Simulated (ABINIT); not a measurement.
The system is TiP.

```
CELL_PARAMETERS angstrom
0.00000 2.77530 2.77530
2.77530 0.00000 2.77530
2.77530 2.77530 0.00000
ATOMIC_POSITIONS crystal
Ti 0.50000 0.50000 0.50000
P 0.25000 0.25000 0.25000
```

The cell was built by a generator and needn't be a form met in nature.

Program: ABINIT 10.8.3 (patched build). Alike in all runs: task band structure; potentials or basis JTH PAW PBE v2.0; no spin polarisation; cell as given; k mesh 8 × 8 × 8; cutoff (eV) 653; smearing fermi-dirac 0.05 eV.

Q: Order these runs on this cell by their pressure, lowest first.
A. level LDA
B. level SCAN
C. level AM05
D. level BLYP

A: A (-4.8 GPa), C (-2.6 GPa), B (2.0 GPa), D (3.8 GPa).

Caveats: the PAW data sets were made with another functional, which shifts forces and pressure a little.

Timing: 4 timed runs behind this (inputs of 2 atoms) needed 71 s to 4.3 min of wall time each, on one thread of Arm Neoverse V2. The hosts were shared with other jobs.
